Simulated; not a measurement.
The cell of Sb5S2 is invented: species swapped into a database cell of Rb2Te5 (C2/m, No. 12), with S on the Rb sites and Sb on the Te sites. The dimensions are guesses.

```
Sb S
1.0
     5.36707   -4.24045    0.00000
     5.36707    4.24045    0.00000
    -2.40903    0.00000    4.73527
Sb S
5 2
Direct
  0.00000 0.00000 0.00000
  0.85460 0.32992 0.75896
  0.67008 0.14540 0.24104
  0.14540 0.67008 0.24104
  0.32992 0.85460 0.75896
  0.31837 0.31837 0.64140
  0.68163 0.68163 0.35860
```

Method: DFT PBE, scalar-relativistic, plane waves, PAW. Cutoff 420 eV, Gaussian smearing, Γ-centred meshes. Cell and atoms relax first on a coarse mesh, the cell is then made exact in the group found at 0.06 to 0.08 Å, and last on a converged mesh; the steps can't lower the symmetry of their start. No spin polarisation.

A guess keeps its type if space group and coordination stay and the shape of the cell changes little (axis ratios within about 15 %, angles within 6°); the volume may change.

Task: Will the relaxed cell still be of the starting type?

Result: It doesn't keep its type. The symmetry stays C2/m (No. 12). The volume per atom shrinks by 1.1 %, from 30.8 to 30.5 Å³. The shortest distance goes from 2.56 Å (Sb–Sb) to 2.58 Å (Sb–S). Counting neighbours within 15 % of an atom's shortest distance, the start has S 9, Sb 2/4 and the end S 3, Sb 2/6. In detail, at the end Sb on a site of symmetry 2/m is surrounded by 2 S at 2.81 Å and 4 Sb at 3.07 Å; Sb on a site of symmetry 1 has 1 S at 2.58 Å and 2 Sb at 2.92–3.07 Å; S has 2 Sb at 2.58 Å and 1 Sb at 2.81 Å.

```cif
data_structure
_symmetry_space_group_name_H-M 'C2/m'
_symmetry_Int_Tables_number 12
_cell_length_a 11.9363
_cell_length_b 7.6233
_cell_length_c 5.0572
_cell_angle_alpha 90.000
_cell_angle_beta 112.040
_cell_angle_gamma 90.000
_cell_volume 426.55
loop_
_atom_site_label
_atom_site_type_symbol
_atom_site_symmetry_multiplicity
_atom_site_Wyckoff_symbol
_atom_site_fract_x
_atom_site_fract_y
_atom_site_fract_z
_atom_site_occupancy
Sb1 Sb 2 a 0.00000 0.00000 0.00000 1
Sb2 Sb 8 j 0.63188 0.77132 0.77179 1
S1 S 4 i 0.18684 0.00000 0.54047 1
```

Energies over the elements count from the elements' standard structures at the same level, with no fitted energy shifts.

Task: At what energy does it end?

Result: +0.07 eV/atom. It can't be a ground state, since the elements alone are lower.

The last run used a 6×6×8 mesh (in the run's order of axes) for its 7-atom cell and Gaussian smearing of 0.10 eV. These runs have no spin–orbit coupling, which can matter for Sb. An odd number of electrons in the primitive cell allows no gap without spin; a larger cell or a magnetic state could open one. The reference form of S is held partly by dispersion forces, which this level lacks. A structure relaxed within its symmetry needn't be a true minimum. Another cell of the same search, in R-3m, lies 123 meV/atom lower, so this cell isn't the stable form at this level.

In counts of neighbours, a slash parts the counts of unlike sites.

Run times: 3 of the runs behind this (PBE cell relaxation; inputs of 7 atoms) needed 1.7 to 11 min of wall time each, on one thread of Arm Neoverse V1. Launch command: `dft run input.yaml --threads 1 --pin off --max-ram 2560MiB --backend cpu --events-out ev --progress --plain --runs-dir out`. The hosts were shared, so the times are rough. The program was a development build.
